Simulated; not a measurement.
**Is this BaGa2H2 structure a true minimum?**

It comes from a database structure that was distorted and then relaxed.

Computed with DFT PBE, scalar-relativistic, plane waves, PAW. Settings: cutoff 420 eV, Γ-centred mesh 12×12×8 on the computed 5-atom cell, Gaussian smearing of 0.10 eV; no spin polarisation.

The cell below (5 atoms, space group P-3m1 (No. 164)) is relaxed within its symmetry.

```yaml
crystal:
  lattice:
    - [4.55470, 0.00000, 0.00000]
    - [-2.27735, 3.94449, 0.00000]
    - [0.00000, 0.00000, 4.94013]
  atoms:
    - { symbol: Ba, position: [0.00000, 0.00000, 0.00000] }
    - { symbol: Ga, position: [0.66667, 0.33333, 0.46979] }
    - { symbol: Ga, position: [0.33333, 0.66667, 0.53021] }
    - { symbol: H, position: [0.66667, 0.33333, 0.12566] }
    - { symbol: H, position: [0.33333, 0.66667, 0.87434] }
```

For the test a repeat of it with 10 atoms (edges 4.55, 4.94, 7.89 Å) was strained at random (σ = 1.5 % a component), the atoms were moved at random (σ = 0.10 Å), and all was relaxed again on a coarse 6×4×4 mesh (in the run’s order of axes) with 0.20 eV smearing, with no symmetry imposed.

Problem. What happens?

Solution. It returns, within 1 meV/atom of the unmoved cell on that mesh and with the same symmetry when read at 0.1 Å. So it is stable against the distortions that fit this cell and that this random move excites. Modes that don't fit the cell aren't tested.

Wall-clock times, where recorded: PBE single point (10 atoms), 21 s; PBE cell relaxation (2 runs, 5 to 10 atoms), 71 s to 4.7 min each. They ran on one thread of Intel Xeon at 2.7 GHz. Launch command: `dft run input.yaml --threads 1 --pin off --max-ram 2560MiB --backend cpu --events-out ev --progress --plain --runs-dir out`. This isn't a like-for-like benchmark. The hosts were shared with other jobs. The program was a development build.
